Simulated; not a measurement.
# SiC: a single-point run

Aim: a sound single-point run of SiC. The structure is shown as the input types it. The cell is built on a prototype (CsCl type) and needn't be the phase found in nature.

Computed with an electronic-structure code (density functional or hybrid calculation with the settings of its input, plane waves (as first typed), unless a step's input says otherwise).

5 further runs of the same task are left out: 1 for a known fault of the program, 4 that didn't finish.

## 1. Starting point

The structure is cubic, space group Pm-3m (No. 221). The conventional cell has a = 2.620 Å, b = 2.620 Å, c = 2.620 Å, α = 90.00°, β = 90.00°, γ = 90.00°. Si (site symmetry m-3m) has 8 C at 2.27 Å as nearest neighbours. Around C (site symmetry m-3m) lie 8 Si at 2.27 Å.

Coordinates:

```cif
data_structure
_symmetry_space_group_name_H-M 'P 1'
_symmetry_Int_Tables_number 1
_cell_length_a 2.6201
_cell_length_b 2.6201
_cell_length_c 2.6201
_cell_angle_alpha 90.000
_cell_angle_beta 90.000
_cell_angle_gamma 90.000
_cell_volume 17.99
loop_
_atom_site_label
_atom_site_type_symbol
_atom_site_fract_x
_atom_site_fract_y
_atom_site_fract_z
_atom_site_occupancy
Si1 Si 0.00000 0.00000 0.00000 1
C1 C 0.50000 0.50000 0.50000 1
```

## 2. Running it

The input, input.yaml:

```yaml
crystal:
  lattice:
    - [2.620122866, 0.0, 0.0]
    - [0.0, 2.620122866, 0.0]
    - [0.0, 0.0, 2.620122866]
  atoms:
    - { symbol: Si, position: [0.0, 0.0, 0.0] }
    - { symbol: C, position: [0.5, 0.5, 0.5] }
kpoints:
  mp_grid: { grid: [6, 6, 6] }
hamiltonian:
  xc: r2scan
scf:
  occupations: { method: cold, width: 4 }
  n_extra_bands: 4
output:
  forces: true
  stress: true
  eigenvalues: true
```

Launch:

```console
$ dft run input.yaml --threads 4 --pin off --max-ram 3686MiB --backend cpu --events-out ev --progress --plain --runs-dir out
```

What happens when this is run?

The run converged and reported no error. Convergence says nothing about whether the input makes sense.

The suspect setting: scf.occupations.method is cold; scf.occupations.width is 4. A smearing this wide moves electrons out of filled levels into empty ones.

To check: set scf.occupations.method to fermi_dirac and scf.occupations.width to 0.02.

Time and hardware: of two timed runs behind this (inputs of 2 atoms), the shorter needed 3.4 s of wall time and the longer 3.8 s, on 4 threads (processor not recorded). For example: r2SCAN single point, 3.4 s. The program was a development build.
